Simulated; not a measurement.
The calculation used DFT PBE, scalar-relativistic, plane waves, PAW. The screen uses 420 eV, coarse Γ-centred meshes (up to 0.6 Å⁻¹ on the start cell), Gaussian smearing of 0.2 eV, tolerances of 0.08 eV/Å and 0.8 GPa and 16 steps at most, with the symmetry of each start kept. No spin polarisation. Energies are free energies per atom, good to about 0.1 eV/atom between metallic cells, end volumes are rough, and groups of ends are read at 0.1 Å.

Two trial cells of GeN, not yet relaxed:

A.

```yaml
crystal:
  lattice:
    - [3.10000, 0.00000, 0.00000]
    - [-1.55000, 2.68468, 0.00000]
    - [0.00000, 0.00000, 13.50000]
  atoms:
    - { symbol: Ge, position: [0.33333, 0.66667, 0.34100] }
    - { symbol: Ge, position: [0.33333, 0.66667, 0.15900] }
    - { symbol: Ge, position: [0.66667, 0.33333, 0.84100] }
    - { symbol: Ge, position: [0.66667, 0.33333, 0.65900] }
    - { symbol: N, position: [0.66667, 0.33333, 0.38800] }
    - { symbol: N, position: [0.66667, 0.33333, 0.11200] }
    - { symbol: N, position: [0.33333, 0.66667, 0.88800] }
    - { symbol: N, position: [0.33333, 0.66667, 0.61200] }
```

B.

```yaml
crystal:
  lattice:
    - [4.38083, 0.00000, 0.00000]
    - [0.00000, 2.50241, 2.89652]
    - [0.00000, -2.50241, 2.89652]
  atoms:
    - { symbol: Ge, position: [0.63469, 0.25390, 0.75390] }
    - { symbol: Ge, position: [0.36531, 0.75390, 0.25390] }
    - { symbol: N, position: [0.00000, 0.92759, 0.92759] }
    - { symbol: N, position: [0.00000, 0.42759, 0.42759] }
```

Question: Compare their energies before and after the relaxation.

Answer: As given, A is lower by 1.37 eV/atom. Relaxed, A is lower by 0.50 eV/atom, so the order holds. A goes from P6_3/mmc at 14.0 Å³/atom to P6_3/mmc at 14.3 Å³/atom and gains 0.01 eV/atom. B goes from Aem2 at 15.9 Å³/atom to P4/nmm at 15.3 Å³/atom and gains 0.88 eV/atom. The closest pair in B goes from Ge–N at 2.08 Å to Ge–N at 2.03 Å. At the end: counting N atoms around Ge (those within 1.25 times the shortest such distance or 1.15 times the sum of covalent radii), A has Ge 3 and B has Ge 4. A holds Ge–Ge pairs (shortest 2.55 Å); in B the shortest Ge–Ge distance is 3.08 Å.

No dispersion correction is applied, so the spacing and binding between layers, chains or molecules are poorly described (P6_3/mmc, P4/nmm), and this can change margins and order among such cells.

Cost: of two of the runs behind this (PBE cell relaxation; inputs of 4 to 8 atoms), the shorter took 17 s of wall time and the longer 47 s, on one thread of AMD EPYC 7R43 (Zen 3). Launch command: `dft run input.yaml --threads 1 --pin off --max-ram 2560MiB --backend cpu --events-out ev --progress --plain --runs-dir out`. The hosts were shared with other jobs. The program was a development build.
